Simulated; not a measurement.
# ThP (zincblende structure)

Computed with an electronic-structure code (plane waves, PAW, 500 eV cutoff): r²SCAN, scalar-relativistic, no spin polarisation, Γ-centred 10×10×10 mesh, 0.05 eV Gaussian smearing. The datasets are the program's generated set soft_2.

```
Th P
1.0
     0.00000    3.22216    3.22216
     3.22216    0.00000    3.22216
     3.22216    3.22216    0.00000
Th P
1 1
Direct
  0.00000 0.00000 0.00000
  0.25000 0.25000 0.25000
```

The start was a prototype's sites filled with these elements. The Crystallography Open Database lists the compound in space group Fm-3m (rock salt), so this is a trial structure.

The cell is relaxed to zero pressure at this level.

The cell has space group F-43m (read at 0.01 Å). In it the stress is 0.05, 0.05, 0.05, 0.00, 0.00, 0.00 GPa and the largest force component 0.000 eV/Å. Each change below starts from this cell, without further relaxation. Stress is in GPa, positive in compression, in the order xx, yy, zz, yz, xz, xy; energies are counted from the cell above and are free energies with the smearing's entropy, which match forces and stress in a metal.

Problem. One atom was moved along a Cartesian axis, and these forces appeared. Which atom, and about how far?
| atom | Fx (eV/Å) | Fy | Fz |
| --- | --- | --- | --- |
| Th1 | 0.151 | 0.000 | 0.000 |
| P2 | -0.151 | 0.000 | 0.000 |

Solution. Atom 2 (P) is moved by 0.02 Å along x; the energy changes by 1.5 meV per cell. Moving the other atom the opposite way is the same thing.

Problem. What stress follows from an engineering strain of 3 % in yz, atoms carried along?

Solution. 0.13, 0.12, 0.12, -1.50, 0.00, 0.00 GPa; the energy changes by 9.4 meV per cell.
```tsv
atom	Fx (eV/Å)	Fy	Fz
Th1	0.326	0.000	0.000
P2	-0.326	0.000	0.000
```
The change of the stress over the strain gives a clamped-atom stiffness of about 50 GPa for this component.
In a harmonic crystal the energy would rise by V(½Cε² − σ₀ε), with σ₀ the stress of the unstrained cell, = 9.4 meV, which matches.

Problem. All atoms and the cell are disturbed at random:
```xyz
2
Lattice="-0.0320 3.2994 3.2131 3.1776 0.0213 3.1598 3.2015 3.2701 -0.0027" Properties=species:S:1:pos:R:3 pbc="T T T"
Th   -0.0251   -0.0214    0.0232
P     1.6119    1.6691    1.5694
```
Give the energy change, the stress and the forces.

Solution. 33.5 meV per cell; stress 0.34, -0.01, 0.38, -2.10, -0.37, 1.37 GPa.
```tsv
atom	Fx (eV/Å)	Fy	Fz
Th1	0.545	0.170	-0.381
P2	-0.545	-0.170	0.381
```

These numbers lack spin–orbit coupling. The cell is a metal with an odd number of electrons, and spin polarisation wasn't tried.

Time and hardware: 4 timed runs behind this (r2SCAN single point; inputs of 2 atoms) needed 41 s to 1.8 min of wall time each, on 2 threads (processor not recorded). The program was a development build.
